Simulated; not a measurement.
# TiH2: the cost of one run

Method: DFT PBE, scalar-relativistic, plane waves, PAW.

3 further runs of the same task are left out: 2 that didn't finish, 1 set aside as unsound or not needed.

### 1 The system as given

It takes space group P4_2mc (No. 105, tetragonal). The conventional cell has a = 3.574 Å, b = 3.574 Å, c = 5.280 Å, α = 90.00°, β = 90.00°, γ = 90.00°. Around Ti (site symmetry 2mm) lie 6 H at 1.80 to 2.26 Å. Around H (site symmetry 2mm) lie 2 Ti at 1.80 Å. H (site symmetry 2mm) is surrounded by 4 Ti at 2.18 to 2.26 Å.

Coordinates:

```cif
data_structure
_symmetry_space_group_name_H-M 'P 1'
_symmetry_Int_Tables_number 1
_cell_length_a 3.5736
_cell_length_b 3.5736
_cell_length_c 5.2804
_cell_angle_alpha 90.000
_cell_angle_beta 90.000
_cell_angle_gamma 90.000
_cell_volume 67.44
loop_
_atom_site_label
_atom_site_type_symbol
_atom_site_fract_x
_atom_site_fract_y
_atom_site_fract_z
_atom_site_occupancy
Ti1 Ti 0.00000 0.50000 0.07249 1
Ti2 Ti 0.50000 0.00000 0.57249 1
H1 H 0.00000 0.00000 0.61883 1
H2 H 0.00000 0.00000 0.11883 1
H3 H 0.50000 0.50000 0.83525 1
H4 H 0.50000 0.50000 0.33525 1
```

Recipe of the guess: random cell by space group and Wyckoff sites (P4_2mc, No. 105). Its size is a rough estimate.

### 2 The guess as it stands, on a coarse mesh

File input.yaml:

```yaml
crystal:
  lattice:
    - [3.57362735, 0.0, 0.0]
    - [0.0, 3.57362735, 0.0]
    - [0.0, 0.0, 5.28042475]
  atoms:
    - { symbol: Ti, position: [0.0, 0.5, 0.0724868] }
    - { symbol: Ti, position: [0.5, 0.0, 0.5724868] }
    - { symbol: H, position: [0.0, 0.0, 0.61883482] }
    - { symbol: H, position: [0.0, 0.0, 0.11883482] }
    - { symbol: H, position: [0.5, 0.5, 0.835245] }
    - { symbol: H, position: [0.5, 0.5, 0.335245] }
basis:
  ecutwfc: 420
kpoints:
  mp_grid: { grid: [6, 6, 4] }
hamiltonian:
  xc: pbe
scf:
  occupations: { method: gaussian, width: 0.1 }
  lower_state_search: "off"
output:
  forces: true
  stress: true
  eigenvalues: true
```

Launch:

```bash
dft run input.yaml --threads 1 --pin off --max-ram 2560MiB --backend cpu --events-out ev --progress --plain --runs-dir out
```

What time and memory should one allow on 1 thread of Arm Neoverse V2, shared host?

About 3.1 s, with a peak of 0.33 GiB.
